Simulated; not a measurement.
## Structure search: one K2AlRu4 candidate

The calculation used an electronic-structure code, DFT PBE, scalar-relativistic, plane waves, PAW. Cutoff 420 eV, Gaussian smearing, Γ-centred meshes. Cell and atoms relax first on a coarse mesh, the cell is then made exact in the group found at 0.06 to 0.08 Å, and last on a converged mesh; the steps can't lower the symmetry of their start. No spin polarisation.

The cell of K2AlRu4 is invented: random cell by space group and Wyckoff sites (P6/mmm, No. 191). Lengths were set from tabulated atomic sizes, so they are only a guess.

```cif
data_structure
_symmetry_space_group_name_H-M 'P6/mmm'
_symmetry_Int_Tables_number 191
_cell_length_a 4.5113
_cell_length_b 4.5113
_cell_length_c 7.8184
_cell_angle_alpha 90.000
_cell_angle_beta 90.000
_cell_angle_gamma 120.000
_cell_volume 137.80
loop_
_atom_site_label
_atom_site_type_symbol
_atom_site_symmetry_multiplicity
_atom_site_Wyckoff_symbol
_atom_site_fract_x
_atom_site_fract_y
_atom_site_fract_z
_atom_site_occupancy
K1 K 2 d 0.33333 0.66667 0.50000 1
Al1 Al 1 a 0.00000 0.00000 0.00000 1
Ru1 Ru 4 h 0.33333 0.66667 0.14346 1
```

Energies over the elements count from the elements' standard structures at the same level, with no fitted energy shifts.

Question: Which structure results?

Answer: The symmetry stays P6/mmm (No. 191). The volume per atom grows by 6.2 %, from 19.7 to 20.9 Å³. The shortest distance goes from 2.24 Å (Ru–Ru) to 2.36 Å (Ru–Ru). Conventional cell: a = 4.468 Å, c = 8.466 Å. Around K lie 3 K at 2.58 Å and 2 Ru at 3.05 Å; Al has 12 Ru at 2.84 Å; Ru has 1 Ru at 2.36 Å, 3 Ru at 2.58 Å, 3 Al at 2.84 Å and 1 K at 3.05 Å.

```cif
data_structure
_symmetry_space_group_name_H-M 'P6/mmm'
_symmetry_Int_Tables_number 191
_cell_length_a 4.4679
_cell_length_b 4.4679
_cell_length_c 8.4659
_cell_angle_alpha 90.000
_cell_angle_beta 90.000
_cell_angle_gamma 120.000
_cell_volume 146.35
loop_
_atom_site_label
_atom_site_type_symbol
_atom_site_symmetry_multiplicity
_atom_site_Wyckoff_symbol
_atom_site_fract_x
_atom_site_fract_y
_atom_site_fract_z
_atom_site_occupancy
K1 K 2 d 0.33333 0.66667 0.50000 1
Al1 Al 1 a 0.00000 0.00000 0.00000 1
Ru1 Ru 4 h 0.33333 0.66667 0.13957 1
```

Question: How does it come out in energy, and is it a metal?

Answer: The energy over the elements is +0.71 eV/atom. The gap on the 12×12×4 mesh of the 7-atom cell is 0 eV (a metal).

It can't be a ground state, since the elements alone are lower.

The last run used Gaussian smearing of 0.10 eV. Symmetry constrained the relaxation, so the result can be a saddle point. Another cell of the same search, in P4mm, lies 92 meV/atom lower, so this cell isn't the stable form at this level.

Wall times with 7 atoms in the input, where recorded: PBE single point, 43 s; PBE cell relaxation (3 runs), 23 s to 3 min each. They ran on one thread of Arm Neoverse V1. Launch command: `dft run input.yaml --threads 1 --pin off --max-ram 2560MiB --backend cpu --events-out ev --progress --plain --runs-dir out`. This isn't a like-for-like benchmark. The hosts were shared with other jobs. The program was a development build.
